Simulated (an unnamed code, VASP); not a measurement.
**Two plane-wave programs on ZnH6**

```xyz
7
Lattice="5.7388 0.0000 0.0000 0.0000 5.7388 0.0000 0.0000 0.0000 5.7388" Properties=species:S:1:pos:R:3 pbc="T T T"
Zn    0.0000    0.0000    0.0000
H     0.3751    2.8694    2.8694
H     2.8694    0.3751    2.8694
H     5.3637    2.8694    2.8694
H     2.8694    5.3637    2.8694
H     2.8694    2.8694    0.3751
H     2.8694    2.8694    5.3637
```

Change from the starting cell: species swapped into the EuB6 type (Pm-3m, No. 221).

Alike in both runs: functional PBE; k mesh 4 × 4 × 4; occupations gaussian, width 0.02 eV; no spin polarisation.

The unnamed code relaxed the structure, and its values are those at the end. VASP's run is a single point on that final structure, the one shown.

|  | VASP | unnamed code |
| --- | --- | --- |
| version | VASP 6.6.1 | unnamed code |
| potentials or method | VASP PAW PBE potentials, release 64 (Zn, H) | scalar-relativistic, plane waves, PAW |
| plane-wave cutoff (eV) | 520 | 420 |
| valence electrons in the cell | 18 | 18 |

The unnamed code gave:

| Property | Result |
| --- | --- |
| gap on the k mesh at the Fermi level (eV) | 4.14 |
| least direct gap on the mesh (eV) | 4.14 |
| pressure (GPa) | 0.0 |
| rms of the force components (eV/Å) | 0.000 |

Task: Which values does VASP return?

Result: gap on the k mesh at the Fermi level (eV): 4.14; least direct gap on the mesh (eV): 4.14; pressure (GPa): 0.0; rms of the force components (eV/Å): 0.006.

With one functional, cell and mesh, what is left measures potentials, basis and numerics. The unnamed code warned: «xc_potential_rough_in_thin_density».

A k mesh can miss the band edges.

How long it took:

- unnamed code: 4.4 s of wall time on 1 thread of an AMD EPYC 9R45 (Zen 5), started by `dft run input.yaml --threads 1 --pin off --max-ram 2048MiB --backend cpu --events-out ev --progress --plain --runs-dir out`.

Each run was timed once on a shared host, so it is rough. The unnamed code's time covers its whole relaxation, of 5 steps. The unnamed code was a development build. These times show the scale of the cost.
